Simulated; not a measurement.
**(B,Al)Sb: orderings on the zincblende lattice**

Small ordered supercells, each relaxed with r2SCAN in a plane-wave code; x is the share of Al. They stand for particular orderings, not for the random alloy. The cells were built from prototypes, so some may not be known phases; spin polarisation is off.

- AlB₃Sb₄ (Amm2, 8 atoms): space group Amm2 (No. 38), orthorhombic; conventional cell a = 3.865 Å, b = 7.817 Å, c = 11.094 Å, 20.95 Å³ an atom. B has 4 Sb at 2.33–2.39 Å; B has 4 Sb at 2.27–2.42 Å; Al has 4 Sb at 2.51–2.54 Å; Sb has 4 B at 2.39–2.42 Å; Sb has 3 B at 2.33 Å and 1 Al at 2.54 Å; Sb has 2 B at 2.27 Å and 2 Al at 2.51 Å.
- AlB₂Sb₃ (P3m1, 6 atoms): the symmetry is P3m1 (No. 156, trigonal); a = 3.910 Å, c = 9.825 Å in the conventional setting, 21.69 Å³ an atom. Around B lie 4 Sb at 2.29–2.37 Å; around B lie 4 Sb at 2.28–2.37 Å; around Al lie 4 Sb at 2.53–2.67 Å; around Sb lie 4 B at 2.28–2.37 Å; around Sb lie 3 B at 2.37 Å and 1 Al at 2.67 Å; around Sb lie 1 B at 2.29 Å and 3 Al at 2.53 Å.
- AlBSb₂ (P-4m2, 4 atoms): the symmetry is P-4m2 (No. 115, tetragonal); a = 4.006 Å, c = 5.880 Å in the conventional setting, 23.60 Å³ an atom. B has 4 Sb at 2.37 Å; Sb has 2 B at 2.37 Å and 2 Al at 2.61 Å; Al has 4 Sb at 2.61 Å.
- Al₂BSb₃ (P3m1, 6 atoms): it is trigonal, P3m1 (No. 156); conventional cell a = 4.157 Å, c = 10.330 Å, 25.76 Å³ an atom. B has 4 Sb at 2.29–2.50 Å; Al has 4 Sb at 2.60–2.67 Å; Al has 4 Sb at 2.60–2.65 Å; Sb has 3 B at 2.50 Å and 1 Al at 2.67 Å; Sb has 4 Al at 2.60–2.65 Å; Sb has 1 B at 2.29 Å and 3 Al at 2.60 Å.
- Al₃BSb₄ (R3m, 8 atoms): the symmetry is R3m (No. 160, trigonal); conventional cell a = 4.215 Å, c = 41.697 Å, 26.73 Å³ an atom. B is surrounded by 4 Sb at 2.29–2.53 Å; Al is surrounded by 4 Sb at 2.62–2.68 Å; Al is surrounded by 4 Sb at 2.62–2.66 Å; Sb is surrounded by 3 B at 2.53 Å and 1 Al at 2.68 Å; Sb is surrounded by 4 Al at 2.62–2.66 Å; Sb is surrounded by 1 B at 2.29 Å and 3 Al at 2.62 Å.
- Al₃BSb₄ (Pmm2, 8 atoms): space group Pmm2 (No. 25), orthorhombic; a = 4.181 Å, b = 8.432 Å, c = 5.994 Å in the conventional setting, 26.42 Å³ an atom. B has 4 Sb at 2.32–2.43 Å; Sb has 2 B at 2.43 Å and 2 Al at 2.66 Å; Al has 4 Sb at 2.64–2.66 Å; Sb has 1 B at 2.32 Å and 3 Al at 2.65–2.71 Å; Al has 4 Sb at 2.64–2.71 Å; Sb has 4 Al at 2.64 Å.

d is direct, i indirect.
```json
{"cell": "AlB3Sb4 (Amm2, 8 atoms)", "x": "0.250", "volume (Å³/atom)": "20.95", "gap, PBE (eV)": "0.07 i (Γ → T)", "gap, r2SCAN (eV)": "0.20 i (Γ → T)", "gap, HSE06 (eV)": "0.60 i (Γ → T)"}
{"cell": "AlB2Sb3 (P3m1, 6 atoms)", "x": "0.333", "volume (Å³/atom)": "21.69", "gap, PBE (eV)": "none (overlap 0.01)", "gap, r2SCAN (eV)": "0.13 i (Γ → (0, 0.417, 1/4))", "gap, HSE06 (eV)": "0.46 i (Γ → M)"}
{"cell": "AlBSb2 (P-4m2, 4 atoms)", "x": "0.500", "volume (Å³/atom)": "23.60", "gap, PBE (eV)": "0", "gap, r2SCAN (eV)": "0.13 d (Γ)", "gap, HSE06 (eV)": "0.56 d (Γ)"}
{"cell": "Al2BSb3 (P3m1, 6 atoms)", "x": "0.667", "volume (Å³/atom)": "25.76", "gap, PBE (eV)": "none (overlap 0.13)", "gap, r2SCAN (eV)": "none (overlap 0.02)", "gap, HSE06 (eV)": "0.18 d (Γ)"}
{"cell": "Al3BSb4 (R3m, 8 atoms)", "x": "0.750", "volume (Å³/atom)": "26.73", "gap, PBE (eV)": "none (overlap 0.12)", "gap, r2SCAN (eV)": "none (overlap 0.04)", "gap, HSE06 (eV)": "0.20 d (Γ)"}
{"cell": "Al3BSb4 (Pmm2, 8 atoms)", "x": "0.750", "volume (Å³/atom)": "26.42", "gap, PBE (eV)": "0.29 i (Γ → Z)", "gap, r2SCAN (eV)": "0.48 i (Γ → Z)", "gap, HSE06 (eV)": "0.86 i (Γ → Z)"}
```

Problem. Which of the orderings at x = 0.750 has the lowest r2SCAN energy?

Solution. Al₃BSb₄ (Pmm2, 8 atoms); above it Al₃BSb₄ (R3m, 8 atoms) by 39 meV an atom.

Spin-orbit coupling is left out, which matters wherever the heavy atoms make up the band edges.

Where bands overlap the cell is a metal at that level, and these k meshes limit energies, forces and stress. Overlaps of a few tenths of an eV in semilocal functionals can be an artefact that a hybrid or GW lifts.

Where an edge lies off the special points, it is a point of the mesh or the k point where a search put PBE's edge or least direct gap, reused for the other functionals, whose own edges may lie a little apart; PBE's own value is read along its path and can be a few hundredths of an eV high.

The meshes of the hybrids are coarse, so their gaps aren't converged to the digits shown.

Wall time of the runs with 4 to 8 atoms in the input: PBE band structure (6 runs), 6.5 to 25 s each; r2SCAN single point (6 runs), 6.5 to 30 s each; PBE relaxation (6 runs), 15 to 86 s each; r2SCAN relaxation (6 runs), 23 s to 1.7 min each; HSE06 single point (6 runs), 73 s to 4 min each. They ran on 2 to 4 threads of various AMD EPYC, Arm Neoverse and Intel Xeon processors (where recorded). Launch command of the longest: `dft run input.yaml --threads 4 --pin off --max-ram 6451MiB --backend cpu --events-out ev --progress --plain --runs-dir out`. The times give a sense of scale, and aren't a controlled comparison. Some hosts were shared with other jobs. The program was a development build.
